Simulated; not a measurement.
# Calculated with an electronic-structure code: CoO, settings compared

The input file (plane waves):

```yaml
crystal:
  lattice:
    - [0.0, 2.14670902, 2.14670902]
    - [2.14670902, 0.0, 2.14670902]
    - [2.14670902, 2.14670902, 0.0]
  atoms:
    - { symbol: Co, position: [0.0, 0.0, 0.0], spin: 2.5 }
    - { symbol: O, position: [0.5, 0.5, 0.5], spin: 0.3 }
kpoints:
  mp_grid: { grid: [7, 7, 7], shift: [0, 0, 0] }
magnetization:
  spin_polarized: true
scf:
  occupations: { method: fermi_dirac, width: 0.0176 }
hamiltonian:
  pseudopotentials: { kind: paw }
  xc: pbe
basis:
  ecutwfc: 420
output:
  forces: true
  stress: true
  eigenvalues: true
```

Launch command:

```bash
dft run input.yaml --threads 1 --pin off --max-ram 2560MiB --backend cpu --events-out ev --progress --plain --runs-dir out
```

Origin of the cell: a known structure type with other elements, at an estimated volume, so it need not be a known compound.

Output of this run (shortened):

```
SCF iter   1: F=—  HF=-5691.105145 eV  Δρ=1.44e-1  dr2=8.37e0  dr2_m=2.03e-1  M=2.218 μB ∫|m|=2.218 μB
SCF iter   2: F=—  HF=-5690.989117 eV  Δρ=4.80e-2  dr2=1.44e0  dr2_m=5.06e-2  M=2.562 μB ∫|m|=2.563 μB  defer=24
SCF iter   3: F=—  HF=-5691.301306 eV  Δρ=3.47e-2  dr2=9.23e-2  dr2_m=6.26e-2  M=2.647 μB ∫|m|=2.650 μB  defer=21
SCF iter   4: F=—  HF=-5691.872891 eV  Δρ=5.33e-2  dr2=1.26e-1  dr2_m=2.87e-1  M=2.969 μB ∫|m|=2.977 μB  defer=22
SCF iter   5: F=—  HF=-5692.123499 eV  Δρ=3.04e-2  dr2=1.15e-1  dr2_m=4.03e-2  M=3.000 μB ∫|m|=3.014 μB  defer=22
[… 2 lines left out …]
SCF iter   8: F=—  HF=-5692.092556 eV  Δρ=2.30e-3  dr2=8.01e-5  dr2_m=8.26e-4  M=3.000 μB ∫|m|=3.016 μB  defer=25
SCF iter   9: F=—  HF=-5692.092529 eV  Δρ=1.33e-3  dr2=2.25e-5  dr2_m=2.87e-4  M=3.000 μB ∫|m|=3.017 μB  defer=25
SCF iter  10: F=—  HF=-5692.092515 eV  Δρ=2.61e-5  dr2=1.22e-7  dr2_m=2.88e-8  M=3.000 μB ∫|m|=3.017 μB  defer=25
SCF iter  11: F=—  HF=-5692.092535 eV  Δρ=1.29e-5  dr2=4.23e-8  dr2_m=1.71e-8  M=3.000 μB ∫|m|=3.017 μB  defer=25
SCF iter  12: F=-5692.092535 eV  HF=-5692.092535 eV  Δρ=7.54e-6  dr2=1.72e-8  dr2_m=1.74e-9  M=3.000 μB ∫|m|=3.017 μB
SCF 1 converged in 12 iterations: F = -5692.092535 eV  dr2 = 1.72e-8
SCF converged after 12 iterations
Magnetization: 2.9998 μB (12.9999 up, 10.0001 down)
Absolute magnetization: 3.0171 μB (∫|ρ↑−ρ↓|, with the PAW one-centre terms)
Spin contamination: 0.0062 ħ² per cell (⟨S²⟩ above its minimum at these occupations)
Per-site moments (μB) at R_I (Å): [(2.543545, 0.885517), (0.343555, 0.885517)]
Free energy (F): -5692.092535 eV
Harris-Foulkes:  -5692.092535 eV  (|F-HF|=1.51e-8)
Internal energy: -5692.089044 eV  (E = F + TS)
E sigma→0 (E₀):  -5692.090790 eV
Entropy (-TS):   -0.003491 eV (-1.745 meV/atom)
Fermi energy:    13.450309 eV
--- Per-component energies (eV) ---
  E_band       = -314.827134
  E_kinetic    = 616.447418
  E_local      = -3468.521115  (includes V_loc(G=0)·N_el)
  E_nonlocal   = 514.080374
  E_hartree    = 1422.570092
  E_xc         = -228.314412
  E_vxc        = -293.382835  (∫ρ·V_xc dr)
  E_paw        = -1676.778441  (= ΣΔE_a)
  E_vpaw       = -528.596787  (= ΣTr[D̂ρ^β])
  E_aug_tail   = 0.002382  (compensation charges beyond the density's cutoff)
  E_ewald      = -2871.575342
  E_smearing   = -0.003491  (= −TS)
  Σ components = -5692.092535   (vs F -5692.092535, Δ=0.00e0)
--- Forces (eV/Å), atoms counted from 1 ---
  atom   1  Co    -0.000000     0.000000     0.000000
  atom   2  O      0.000000    -0.000000    -0.000000
  max |Σ_I F_I| component: 0.0 eV/Å
--- Stress (GPa, compression-positive) ---
       -5.139659       0.000000       0.000000
       -0.000000      -5.139659      -0.000000
        0.000000      -0.000000      -5.139659
  P = ⅓ Tr σ = -5.1397 GPa (-51.397 kbar)
```

The same input was run again with these changes:

1. `basis.xc_grid` default → 1
2. `accuracy` default → medium
3. `kpoints.mp_grid.shift` [0, 0, 0] → [0.5, 0.5, 0.5]; `scf.mixing.algorithm` default → msr1; `scf.mixing.beta` default → 0.1; `scf.mixing.ndim` default → 4
4. `scf.occupations` { method: fermi_dirac, width: 0.0176 } → default; `scf.max_iter` default → 100

```csv
run,end,SCF iterations,P (GPa),max force component (eV/Å),moment (μB),ΔE(σ→0) (meV/atom)
base,converged,12,-5.14,0.000,3.00,0
1,converged,12,-5.14,0.000,3.00,0.00
2,converged,12,-5.14,0.000,3.00,0.00
3,converged,18,-5.31,0.000,2.98,0.41
4,input refused,0,–,–,–,–
```

Energies are compared only where functional, datasets, charge and starting cell are the same.

Caveats of the base run: one start, so the magnetic state may not be the lowest; the k mesh is coarse if the cell is a metal.

Run 3: the k mesh keeps only part of the crystal's symmetry.

Time of the base run: 1.3 s on 1 thread of Intel(R) Xeon(R) 6975P-C (Granite Rapids) (shared host), peak memory 0.32 GiB, from the program's own first density.
